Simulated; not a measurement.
A relaxation computed with an electronic-structure code, from input to last step.

```yaml
crystal:
  lattice:
    - [5.922742989, 0.0, 0.0]
    - [0.0, 5.922742989, 0.0]
    - [0.0, 0.0, 5.922742989]
  atoms:
    - { symbol: Tl, position: [0.0, 0.5, 0.25] }
    - { symbol: Tl, position: [0.0, 0.5, 0.75] }
    - { symbol: Tl, position: [0.25, 0.0, 0.5] }
    - { symbol: Tl, position: [0.75, 0.0, 0.5] }
    - { symbol: Tl, position: [0.5, 0.75, 0.0] }
    - { symbol: Tl, position: [0.5, 0.25, 0.0] }
    - { symbol: Ru, position: [0.0, 0.0, 0.0] }
    - { symbol: Ru, position: [0.5, 0.5, 0.5] }
basis:
  ecutwfc: 420
kpoints:
  mp_grid: { grid: [4, 4, 4] }
hamiltonian:
  xc: pbe
scf:
  occupations: { method: gaussian, width: 0.1 }
  lower_state_search: "off"
output:
  forces: true
  stress: true
  eigenvalues: true
relax:
  adjacent_minimum: "off"
  f_tol: 0.04
  max_steps: 70
  cell: { stress_tol: 0.4 }
```

```bash
dft run input.yaml --threads 1 --pin off --max-ram 2560MiB --backend cpu --events-out ev --progress --plain --runs-dir out
```

All numbers below come from an electronic-structure code, DFT PBE, scalar-relativistic, plane waves, PAW.

Of 5 frames 5 are shown, positions in Å and forces in eV/Å; the SCF threshold varies from step to step. Steps run on the plane waves of an earlier cell, with a Pulay correction in the pressure. The basis is chosen afresh for the last frame, the zero of the energies, and at times for earlier ones too; energy and pressure step there, also at an unchanged geometry.

```xyz
8
Lattice="5.9227 0.0000 0.0000 0.0000 5.9227 0.0000 0.0000 0.0000 5.9227" Properties=species:S:1:pos:R:3:forces:R:3 pbc="T T T" step=1 free_energy_over_end_meV_per_atom=57.31 pressure_GPa=-5.29
Tl    0.0000    2.9614    1.4807    0.0000    0.0000    0.0000
Tl    0.0000    2.9614    4.4421    0.0000    0.0000    0.0000
Tl    1.4807    0.0000    2.9614    0.0000    0.0000    0.0000
Tl    4.4421    0.0000    2.9614    0.0000    0.0000    0.0000
Tl    2.9614    4.4421    0.0000    0.0000    0.0000    0.0000
Tl    2.9614    1.4807    0.0000    0.0000    0.0000    0.0000
Ru    0.0000    0.0000    0.0000    0.0000    0.0000    0.0000
Ru    2.9614    2.9614    2.9614    0.0000    0.0000    0.0000
8
Lattice="5.6367 0.0000 0.0000 0.0000 5.6367 0.0000 0.0000 0.0000 5.6367" Properties=species:S:1:pos:R:3:forces:R:3 pbc="T T T" step=2 free_energy_over_end_meV_per_atom=1.59 pressure_GPa=1.62
Tl    0.0000    2.8184    1.4092    0.0000    0.0000    0.0000
Tl    0.0000    2.8184    4.2275    0.0000    0.0000    0.0000
Tl    1.4092    0.0000    2.8184    0.0000    0.0000    0.0000
Tl    4.2275    0.0000    2.8184    0.0000    0.0000    0.0000
Tl    2.8184    4.2275    0.0000    0.0000    0.0000    0.0000
Tl    2.8184    1.4092    0.0000    0.0000    0.0000    0.0000
Ru    0.0000    0.0000    0.0000    0.0000    0.0000    0.0000
Ru    2.8184    2.8184    2.8184    0.0000    0.0000    0.0000
8
Lattice="5.6989 0.0000 0.0000 0.0000 5.6989 0.0000 0.0000 0.0000 5.6989" Properties=species:S:1:pos:R:3:forces:R:3 pbc="T T T" step=3 free_energy_over_end_meV_per_atom=-0.62 pressure_GPa=-0.48
Tl    0.0000    2.8495    1.4247    0.0000    0.0000    0.0000
Tl    0.0000    2.8495    4.2742    0.0000    0.0000    0.0000
Tl    1.4247    0.0000    2.8495    0.0000    0.0000    0.0000
Tl    4.2742    0.0000    2.8495    0.0000    0.0000    0.0000
Tl    2.8495    4.2742    0.0000    0.0000    0.0000    0.0000
Tl    2.8495    1.4247    0.0000    0.0000    0.0000    0.0000
Ru    0.0000    0.0000    0.0000    0.0000    0.0000    0.0000
Ru    2.8495    2.8495    2.8495    0.0000    0.0000    0.0000
8
Lattice="5.6840 0.0000 0.0000 0.0000 5.6840 0.0000 0.0000 0.0000 5.6840" Properties=species:S:1:pos:R:3:forces:R:3 pbc="T T T" step=4 free_energy_over_end_meV_per_atom=-0.97 pressure_GPa=-0.02
Tl    0.0000    2.8420    1.4210    0.0000    0.0000    0.0000
Tl    0.0000    2.8420    4.2630    0.0000    0.0000    0.0000
Tl    1.4210    0.0000    2.8420    0.0000    0.0000    0.0000
Tl    4.2630    0.0000    2.8420    0.0000    0.0000    0.0000
Tl    2.8420    4.2630    0.0000    0.0000    0.0000    0.0000
Tl    2.8420    1.4210    0.0000    0.0000    0.0000    0.0000
Ru    0.0000    0.0000    0.0000    0.0000    0.0000    0.0000
Ru    2.8420    2.8420    2.8420    0.0000    0.0000    0.0000
8
Lattice="5.6840 0.0000 0.0000 0.0000 5.6840 0.0000 0.0000 0.0000 5.6840" Properties=species:S:1:pos:R:3:forces:R:3 pbc="T T T" step=5 free_energy_over_end_meV_per_atom=0.00 pressure_GPa=-0.02
Tl    0.0000    2.8420    1.4210    0.0000    0.0000    0.0000
Tl    0.0000    2.8420    4.2630    0.0000    0.0000    0.0000
Tl    1.4210    0.0000    2.8420    0.0000    0.0000    0.0000
Tl    4.2630    0.0000    2.8420    0.0000    0.0000    0.0000
Tl    2.8420    4.2630    0.0000    0.0000    0.0000    0.0000
Tl    2.8420    1.4210    0.0000    0.0000    0.0000    0.0000
Ru    0.0000    0.0000    0.0000    0.0000    0.0000    0.0000
Ru    2.8420    2.8420    2.8420    0.0000    0.0000    0.0000
```

The start puts this composition into another compound's structure type, which needn't suit it. At the end the space group is Pm-3n (tolerance 0.05 Å).

Time: 46 s on 1 thread of Arm Neoverse V1, on a shared host, peak memory 0.47 GiB.

The k mesh is coarse. Spin–orbit coupling is left out, which can shift energies with elements as heavy as these.